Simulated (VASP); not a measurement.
# BeTe, mode Grüneisen parameters at the zone centre: which settings are enough?

BeTe, F-43m (no. 216), 2 atoms in the cell. PBEsol, mode Grueneisen parameters; PAW potentials Te, Be (PBE set). VASP 6.6.1.

Wanted: mode Grüneisen parameters within 0.05.

Geometry: relaxed with this functional.

The series start from Volume step (share): 0.01; Plane-wave cutoff (eV): 320; k mesh: 6x6x6; SCF threshold (eV): 1e-7; Precision mode: Accurate. Each series keeps the choices made before it, and each single choice may use up half of a tolerance. Times cover all steps of a run.

## Volume step (share)

| Volume step (share) | Mode Grüneisen parameters, largest deviation | Time (s) |
|---|---|---|
| 0.01 | 0.000 | 20 |
| 0.003 | 0.002 | 20 |
| 0.03 | 0.000 | 20 |
| 0.06 | 0.000 | 19 |

Chosen: 0.01; no other choice that stays within half of the tolerance saves 30 % of the time.

## Plane-wave cutoff (eV)

| Plane-wave cutoff (eV) | Mode Grüneisen parameters, largest deviation | Time (s) |
|---|---|---|
| 250 | 0.006 | 17 |
| 290 | 0.005 | 19 |
| 320 | 0.005 | 20 |
| 380 | 0.004 | 31 |
| 450 (reference) | 0.000 | 30 |

Chosen: 250, the loosest value from which every tighter one stays within half of the tolerance.

## k mesh

| k mesh | Mode Grüneisen parameters, largest deviation | Time (s) |
|---|---|---|
| 4x4x4 | 0.015 | 13 |
| 6x6x6 | 0.005 | 17 |
| 8x8x8 | 0.002 | 23 |
| 10x10x10 (reference) | 0.000 | 32 |

Chosen: 4x4x4.

## SCF threshold (eV)

| SCF threshold (eV) | Mode Grüneisen parameters, largest deviation | Time (s) |
|---|---|---|
| 0.001 | 0.047 | 7.8 |
| 0.0001 | 0.018 | 8.8 |
| 1e-5 | 0.001 | 9.7 |
| 1e-7 (reference) | 0.000 | 13 |

Chosen: 0.0001.

## Precision mode

| Precision mode | Mode Grüneisen parameters, largest deviation | Time (s) |
|---|---|---|
| Accurate | 0.000 | 8.8 |
| Normal | 0.003 | 6.9 |
| Single | 0.017 | 7.1 |

Chosen: Accurate.

## All choices together

| Input | Mode Grüneisen parameters, largest deviation |
|---|---|
| program defaults, k mesh 4x4x4 (naive) | 0.036 |
| chosen settings | 0.012 |
| reference settings throughout | 0.000 |

The tolerance is met.

Values of the reference run: Mode Grüneisen parameters: 1.36, 1.36, 1.36.

## The input

INCAR:
```
  PREC = Accurate
  ENCUT = 250
  EDIFF = 1E-4
  ISMEAR = 0
  SIGMA = 0.02
  LREAL = False
  LASPH = True
  ALGO = Normal
  NELM = 120
  LWAVE = False
  LCHARG = False
  GGA = PS
  KPAR = 2
  IBRION = 6
  NFREE = 2
  POTIM = 0.015
  NSW = 1
  ISIF = 2
```

KPOINTS:
```
Automatic mesh
0
Gamma
  4 4 4
  0 0 0
```

POSCAR.step1:
```
BeTe
 1.0000000000000000
     0.0000000000000000    2.7965911037461728    2.7965911037461728
     2.7965911037461728    0.0000000000000000    2.7965911037461728
     2.7965911037461728    2.7965911037461728    0.0000000000000000
 Te  Be
   1   1
Direct
  0.7499999999999999  0.7499999999999999  0.7499999999999999
  0.0000000000000000  0.0000000000000000 -0.0000000000000000
```

POSCAR.step2:
```
BeTe
 1.0000000000000000
     0.0000000000000000    2.8059757079856253    2.8059757079856253
     2.8059757079856253    0.0000000000000000    2.8059757079856253
     2.8059757079856253    2.8059757079856253    0.0000000000000000
 Te  Be
   1   1
Direct
  0.7500000000000000  0.7500000000000000  0.7500000000000000
  0.0000000000000000  0.0000000000000000 -0.0000000000000000
```

POSCAR.step3:
```
BeTe
 1.0000000000000000
     0.0000000000000000    2.8152979548997679    2.8152979548997679
     2.8152979548997679    0.0000000000000000    2.8152979548997679
     2.8152979548997679    2.8152979548997679    0.0000000000000000
 Te  Be
   1   1
Direct
  0.7500000000000003  0.7500000000000003  0.7499999999999998
  0.0000000000000000  0.0000000000000000 -0.0000000000000000
```

Commands (each step's output is kept before the next begins):
```
cat potpaw_PBE.64/Te/POTCAR potpaw_PBE.64/Be/POTCAR > POTCAR
cp POSCAR.step1 POSCAR
mpirun -np 2 vasp_std > vasp.out
rm WAVECAR CHG
cp POSCAR.step2 POSCAR
mpirun -np 2 vasp_std > vasp.out
rm WAVECAR CHG
cp POSCAR.step3 POSCAR
mpirun -np 2 vasp_std > vasp.out
```

The naive input happens to agree within the tolerance here, in 4.3 s.

Limits: the long-range field of polar modes isn't in these frequencies, so the longitudinal modes come out as transverse ones; differences of forces, stresses or dipoles magnify SCF noise, so a threshold of 1e-7 eV is safer than a looser one that happens to pass; the cell was relaxed beforehand at a higher cutoff and on a dense mesh; whether these settings would do for relaxing it wasn't tried.

The chosen input took VASP 6.6.1 8.8 s on 2 cores (Intel Xeon 6975P-C (Granite Rapids)), a shared host.
